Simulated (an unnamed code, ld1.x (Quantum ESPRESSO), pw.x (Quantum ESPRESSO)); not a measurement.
## calcium: does the RRKJ potential hold in the solid?

- Element: Ca (Z = 20)
- Generator: ld1.x (Quantum ESPRESSO) 7.5
- Type: norm-conserving RRKJ (Kleinman–Bylander form)
- Functional: LDA (PW92)
- Relativity: scalar-relativistic
- Frozen core: [Ar]
- Valence charge: 2
- Reference configuration: 3d0 4s1 4p1
- Partial waves: 4p (bound): rc 5.50 bohr; 3d (bound, empty): rc 3.34 bohr; 4s (bound): rc 3.28 bohr
- Local potential: the s channel
- Core correction: none

Atomic tests: cutoffs needed: 6 Ry and 8 Ry (the cutoffs (Ry, on a coarse ladder) from which the occupation-weighted sum of valence levels, in a spherical-Bessel basis at the reference potential, stays within 10 and 1 mRy of its value at 400 Ry) The cutoffs count occupied waves only; the empty 3d level needs 15 Ry at the loose tolerance.; ghost test: no extra level below or beside the all-electron valence levels (p, d, s, f tested) (spherical-Bessel basis up to 400 Ry, 20 bohr box); configuration tests: 1 of 9 tests not solved or not reliable.

Crystal test: fcc Ca in pw.x 7.5, no spin, 11³ k-points, Fermi–Dirac smearing 0.01 Ry, cutoffs 35/140 Ry. The reference is all-electron LAPW (unnamed code) with the same functional, mesh and smearing; V0 and B0 come from Birch–Murnaghan fits to the pressures at five volumes. Errors are pseudo minus all-electron; Δ is the rms difference of the E(V) curves that follow from these fits, minima aligned, over ±6 % about the mean V0. Mesh and smearing are coarse, so the numbers serve the comparison and aren't converged zero-temperature values; the lattice is a test structure that the element need not adopt.

All-electron: a0 = 5.345 Å (V0 = 38.17 Å³/atom), B0 = 19.5 GPa.

Task: How far does the potential miss the all-electron equation of state?

Result: mean pressure error (GPa): -2.59. The pressure does not cross zero within the volumes sampled, so no fit is given. The largest radius (5.50 bohr) exceeds half the bond length (3.57 bohr), so the spheres overlap, which is one possible source of error among others. This is a poor potential for the solid. Atomic configuration tests: 1 of 9 tests not solved or not reliable.

```
V (Å³/atom)  P all-electron (GPa)  P pseudo (GPa)
     36.278                  1.07           -2.01
     37.232                  0.50           -2.31
     38.187                 -0.01           -2.58
     39.142                 -0.47           -2.82
     40.096                 -0.89           -3.04
```

Task: At the middle volume, how do free energy and pressure move when the wave cutoff is lowered (ecutrho kept at four times it)?

Result:

| cutoff (Ry) | shift of F (meV/atom) | shift of P (GPa) |
| --- | --- | --- |
| 16 | +2.4 | -0.03 |
| 21 | +0.8 | -0.02 |
| 28 | +0.1 | -0.00 |

The run at the middle volume (56 k-points, 7 iterations) took about 4.4 s on one core of a shared host (Neoverse-V2, 192 threads, 742 GiB, load 78).
